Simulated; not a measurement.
All numbers below come from DFT PBE, scalar-relativistic, plane waves, PAW. Settings: cutoff 420 eV, Γ-centred meshes spaced at most about 0.3 Å⁻¹, and about 0.25 Å⁻¹ or finer for metals (2π included), Gaussian smearing. Collinear spin in cells that started with moments and kept them past the coarse steps, no spin elsewhere.

These are static total energies at zero pressure.

Two forms of CuRu were relaxed alike.

A. (site moments under 0.1 μB)

```
CELL_PARAMETERS angstrom
2.56392 0.00000 0.00000
0.00000 2.56392 0.00000
0.00000 0.00000 3.98740
ATOMIC_POSITIONS crystal
Cu 0.00000 0.00000 0.00000
Ru 0.50000 0.50000 0.50000
```

B. (site moments Cu 0.2 (×2); Ru 1.1 (×2) μB)

```
CELL_PARAMETERS angstrom
3.81508 0.00000 0.00000
-1.90754 3.30396 0.00000
0.00000 0.00000 4.74138
ATOMIC_POSITIONS crystal
Cu 0.00000 0.00000 0.00000
Cu 0.00000 0.00000 0.50000
Ru 0.33333 0.66667 0.25000
Ru 0.66667 0.33333 0.75000
```

Problem. Which would you expect to be lower, and how large is the difference?

Solution. A is lower, by 0.68 eV/atom. A has the CuAu (L1_0) type, space group P4/mmm (No. 123), 13.1 Å³/atom and no gap on its mesh; B has the nickel arsenide type, space group P6_3/mmc (No. 194), 14.9 Å³/atom and no gap. Counting all near atoms (those within 1.25 times the shortest distance at each site), A has Cu 12, Ru 12 and B has Cu 8, Ru 6. Their magnetic states differ too. The denser one is the lower, and pressure would at first widen the difference. Even the lower one lies +0.38 eV/atom against the reference forms of the elements (uncorrected), so neither is stable at this level. Both come from invented guesses.

Another magnetic order may lie lower. Cells relaxed within their symmetry can be saddle points.

Of two of the runs behind this (PBE cell relaxation; inputs of 2 to 4 atoms), the shorter took 1.9 min of wall time and the longer 2.9 min, on one thread of Intel Xeon 6975P-C (Granite Rapids). Launch command: `dft run input.yaml --threads 1 --pin off --max-ram 2560MiB --backend cpu --events-out ev --progress --plain --runs-dir out`. The hosts were shared, and the program was a development build.
